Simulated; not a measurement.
Level of theory: DFT PBE, scalar-relativistic, plane waves, PAW. Settings: cutoff 420 eV, Γ-centred meshes spaced at most about 0.3 Å⁻¹, and about 0.25 Å⁻¹ or finer for metals (2π included), Gaussian smearing. No spin polarisation.

Each guess is relaxed in cell and atoms at zero pressure, on a coarse mesh first where it starts far from rest and then on a converged one. The steps can't lower the symmetry of the start, but it can rise. Energies are static (0 K, no zero-point motion).

Two unrelaxed guesses for SiGeTe2S2:

A.

```
CELL_PARAMETERS angstrom
4.08039 0.00000 0.00000
0.00000 4.08039 0.00000
0.00000 0.00000 8.89262
ATOMIC_POSITIONS crystal
Si 0.50000 0.50000 0.00000
Ge 0.00000 0.00000 0.00000
Te 0.00000 0.00000 0.22186
Te 0.00000 0.00000 0.77814
S 0.50000 0.00000 0.50000
S 0.00000 0.50000 0.50000
```

B.

```
CELL_PARAMETERS angstrom
4.68806 0.00000 0.00000
0.00000 4.68806 0.00000
0.00000 0.00000 5.96138
ATOMIC_POSITIONS crystal
Si 0.00000 0.00000 0.00000
Ge 0.00000 0.00000 0.50000
Te 0.50000 0.00000 0.00000
Te 0.00000 0.50000 0.00000
S 0.50000 0.50000 0.72117
S 0.50000 0.50000 0.27883
```

Question: Where do they end, and which end is lower?

Answer: B ends lower, by 17 meV/atom. A: P4/mmm at 24.7 Å³/atom → P4/mmm at 26.4 Å³/atom; B: P4/mmm at 21.8 Å³/atom → P4/mmm at 26.1 Å³/atom. The shortest distance is 2.43 Å (Si–Ge and S–S) in the end of A and 1.94 Å (S–S) in the end of B. The end of B holds S–S pairs (shortest 1.94 Å); in the end of A the shortest S–S distance is 2.43 Å, near bonding range too. End of A. Conventional cell: a = 3.430 Å, c = 13.477 Å. Si is surrounded by 4 Ge at 2.43 Å; Ge is surrounded by 4 Si at 2.43 Å and 2 Te at 2.87 Å; around Te lies 1 Ge at 2.87 Å; S is surrounded by 4 S at 2.43 Å. End of B. Conventional cell: a = 5.647 Å, c = 4.910 Å. Around Si lie 2 Ge at 2.46 Å and 4 Te at 2.82 Å; Ge is surrounded by 2 Si at 2.46 Å; Te is surrounded by 2 Si at 2.82 Å and 4 S at 3.19 Å; S is surrounded by 1 S at 1.94 Å, 1 S at 2.97 Å and 4 Te at 3.19 Å.

Ends held by symmetry can be saddle points. Neither end is the lowest form computed: that has space group I4/mmm (No. 139) and lies 0.43 eV/atom below the better end. Even the lowest of the cells shown lies +0.47 eV/atom against the elements. The k mesh leaves some 4 meV/atom of noise in the energy of each metallic cell. No dispersion correction is applied, so the spacing and binding between layers, chains or molecules are poorly described (P4/mmm at 26.4 Å³/atom), and this can change margins and order among such cells. Spin–orbit coupling, which can matter for Te, is left out. Some structure types and database cells were kept out of the candidates from the start, so a known form may be missing.
